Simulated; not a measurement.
The calculation used an electronic-structure code, DFT PBE, scalar-relativistic, plane waves, PAW. Cutoff 420 eV, Γ-centred meshes of about 0.25 Å⁻¹ or finer for metals and 0.3 Å⁻¹ for insulators (2π included), Gaussian smearing. No spin polarisation.

A search over trial structures of Nb2Te5 gave this relaxed cell.

```
CELL_PARAMETERS angstrom
3.59510 0.00000 0.00000
-1.79755 3.11345 0.00000
0.00000 0.00000 18.33749
ATOMIC_POSITIONS crystal
Nb 0.00000 0.00000 0.71806
Nb 0.00000 0.00000 0.28194
Te 0.66667 0.33333 0.82112
Te 0.33333 0.66667 0.61496
Te 0.33333 0.66667 0.17888
Te 0.66667 0.33333 0.38504
Te 0.00000 0.00000 0.00000
```

Wave vectors count in units of this cell's reciprocal vectors.

Problem. Is this structure dynamically stable, and if not, what does it turn into?

Solution. No. The phonons on a 2×2×1 q mesh of the computed 7-atom cell go imaginary, to 67i cm⁻¹ at q = (0.00, -0.50, 0.00). (Phonon run: 12×12×2 k mesh, Gaussian smearing of 0.10 eV.) With atoms moved at random and symmetry off, it falls by 64 meV/atom into P2_1/m (No. 11). Conventional cell: a = 6.368 Å, b = 3.725 Å, c = 18.179 Å, β = 92.4°. Nb on its first site has 6 Te at 2.80–2.83 Å; around Nb on its second site lie 6 Te at 2.81–2.83 Å; Te on its first site is surrounded by 3 Nb at 2.82–2.83 Å; Te on its second site has 3 Nb at 2.80–2.82 Å; 3 more sites not described.

```xyz
14
Lattice="6.3678 0.0000 0.0000 0.0000 3.7246 0.0000 -0.7680 0.0000 18.1630" Properties=species:S:1:pos:R:3 pbc="T T T"
Nb    1.2371    0.9312   12.6776
Nb    4.4221    2.7935   12.6484
Nb    4.3627    2.7935    5.4854
Nb    1.1777    0.9312    5.5146
Te    0.1780    2.7935   14.5168
Te    3.3701    0.9312   14.4887
Te    5.4711    0.9312   10.8251
Te    2.2791    2.7935   10.8344
Te    5.4217    0.9312    3.6462
Te    2.2297    2.7935    3.6743
Te    0.1287    2.7935    7.3379
Te    3.3206    0.9312    7.3286
Te    2.5034    0.9312    0.7924
Te    3.0964    2.7935   17.3706
```

No dispersion correction is applied, so the spacing and binding between layers, chains or molecules are poorly described. These runs have no spin–orbit coupling, which can matter for Te. Phonons of metals hang on the k mesh and the smearing.

Wall time of the runs, where recorded: PBE cell relaxation (2 runs, 7 to 14 atoms), 1.9 min each on 1 to 4 threads; PBE phonon run, 8.6 min on 3 threads. They ran on Intel Xeon 6975P-C (Granite Rapids). Launch command of the longest: `dft run input.yaml --threads 3 --pin off --max-ram 7680MiB --backend cpu --events-out ev --progress --plain --runs-dir out`. This isn't a like-for-like benchmark. The hosts were shared, so the times are rough. The program was a development build.
